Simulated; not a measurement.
Relaxing an invented MgAl₂S₃ structure

Theory: DFT PBE, scalar-relativistic, plane waves, PAW. Cutoff 420 eV, Gaussian smearing, Γ-centred meshes. Cell and atoms relax first on a coarse mesh and then on a finer one. In between, the cell is made exact in the group found at 0.06 Å. In metals the finer mesh still leaves noise of several meV/atom or more. The steps can't lower the symmetry of their start. No spin polarisation.

The cell of MgAl₂S₃ is invented: 4-, 6-connected net, the two elements on its two kinds of vertex, guests in its cages (P6/mmm, No. 191) (guest Mg). Lengths were set from tabulated atomic sizes, so they are only a guess.

```
Mg Al S
1.0
     5.97172    0.00000    0.00000
    -2.98586    5.17166    0.00000
     0.00000    0.00000    3.11605
Mg Al S
1 2 3
Direct
  0.00000 0.00000 0.50000
  0.33333 0.66667 0.50000
  0.66667 0.33333 0.50000
  0.50000 0.50000 0.00000
  0.00000 0.50000 0.00000
  0.50000 0.00000 0.00000
```

Energies over the elements count from the elements' standard structures at the same level, with no fitted energy shifts.

**Question.** Describe the relaxed structure.

**Answer.** The symmetry stays P6/mmm (No. 191). The volume per atom grows by 23.7 %, from 16.0 to 19.8 Å³. The shortest distance goes from 2.32 Å (Al–S) to 2.48 Å (Al–S). The energy falls by about 0.23 eV/atom (the start's value is from the coarse mesh). Conventional cell: a = 6.562 Å, c = 3.192 Å. Mg is surrounded by 2 Mg at 3.19 Å and 12 S at 3.65 Å; Al is surrounded by 6 S at 2.48 Å; S has 4 Al at 2.48 Å, 6 S at 3.19–3.28 Å and 4 Mg at 3.65 Å.

```xyz
6
Lattice="6.5619 0.0000 0.0000 -3.2810 5.6828 0.0000 0.0000 0.0000 3.1916" Properties=species:S:1:pos:R:3 pbc="T T T"
Mg    0.0000    0.0000    1.5958
Al    0.0000    3.7885    1.5958
Al    3.2810    1.8943    1.5958
S     1.6405    2.8414    0.0000
S    -1.6405    2.8414    0.0000
S     3.2810    0.0000    0.0000
```

**Question.** How does it come out in energy, and is it a metal?

**Answer.**

* Energy over the elements: −0.43 eV/atom
* Gap on the 9×9×12 mesh of the 6-atom cell: 0 eV (a metal)

It lies below the elements, which doesn't yet make it stable against other compounds or structures.

The last run used Gaussian smearing of 0.10 eV. The reference form of S is held partly by dispersion forces, which this level lacks. Symmetry constrained the relaxation, so the result can be a saddle point. In all, the 3 runs took 87 s on 1 thread of Arm Neoverse V1, with other jobs on the host.
